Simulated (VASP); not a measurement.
The system is Ti2Ga3.

```xyz
10
Lattice="0.0000 4.5746 4.5746 4.5746 0.0000 4.5746 4.5746 4.5746 0.0000" Properties=species:S:1:pos:R:3 pbc="T T T"
Ti    5.7183    5.7183    5.7183
Ti    3.4310    3.4310    5.7183
Ti    3.4310    5.7183    3.4310
Ti    5.7183    3.4310    3.4310
Ga    1.1437    1.1437    1.1437
Ga    3.4310    3.4310    1.1437
Ga    3.4310    1.1437    3.4310
Ga    1.1437    3.4310    3.4310
Ga    4.5746    4.5746    4.5746
Ga    6.8620    6.8620    6.8620
```

The cell was built by a generator and needn't be a form met in nature.

- Program: VASP 6.6.1
- Task: relaxation of cell and atoms
- Functional: PBE
- Potentials or basis: VASP PAW PBE potentials, release 64 (Ti_sv, Ga_d)
- Cutoff: 520 eV
- k mesh: 3 × 3 × 3
- Occupations: gaussian, width 0.15 eV
- Spin: no spin polarisation

At the start: pressure 29.9 GPa; volume 19.15 Å³/atom.

Question: Where does the relaxation end?

Answer: Over 6 steps the energy falls by 568.3 meV/atom and the volume is 27.64 Å³/atom (+44.4 %); space group Fd-3m (No. 227, to 0.05 Å).

The path:
```tsv
step	energy change (eV)	largest force (eV/Å)	pressure (GPa)	volume (Å³)
1	0.0000	0.0000	29.94	191.47
2	-3.3667	0.0000	-17.32	308.72
3	-5.5307	0.0000	2.10	260.38
4	-5.6159	0.0000	2.02	264.64
5	-5.6277	0.0000	-1.49	286.12
6	-5.6834	0.0000	-0.04	276.45
```

Final structure:
```
Ti Ga
1.0
     0.00000    5.17044    5.17044
     5.17044    0.00000    5.17044
     5.17044    5.17044    0.00000
Ti Ga
4 6
Direct
  0.62500 0.62500 0.62500
  0.62500 0.62500 0.12500
  0.62500 0.12500 0.62500
  0.12500 0.62500 0.62500
  0.12500 0.12500 0.12500
  0.12500 0.12500 0.62500
  0.12500 0.62500 0.12500
  0.62500 0.12500 0.12500
  0.50000 0.50000 0.50000
  0.75000 0.75000 0.75000
```

Caveat: the k mesh is coarse (spacing up to 0.40 Å⁻¹), so the values aren't converged; the volume moved by over 15 % at a fixed basis, so the end points are rough.

Run time: the PBE cell relaxation behind this (10 atoms in its input) took 6 min on 2 MPI ranks of Intel Xeon Platinum 8488C (Sapphire Rapids). Launch command: `mpirun -np 2 vasp_std > vasp.out`. The host was shared with other jobs.
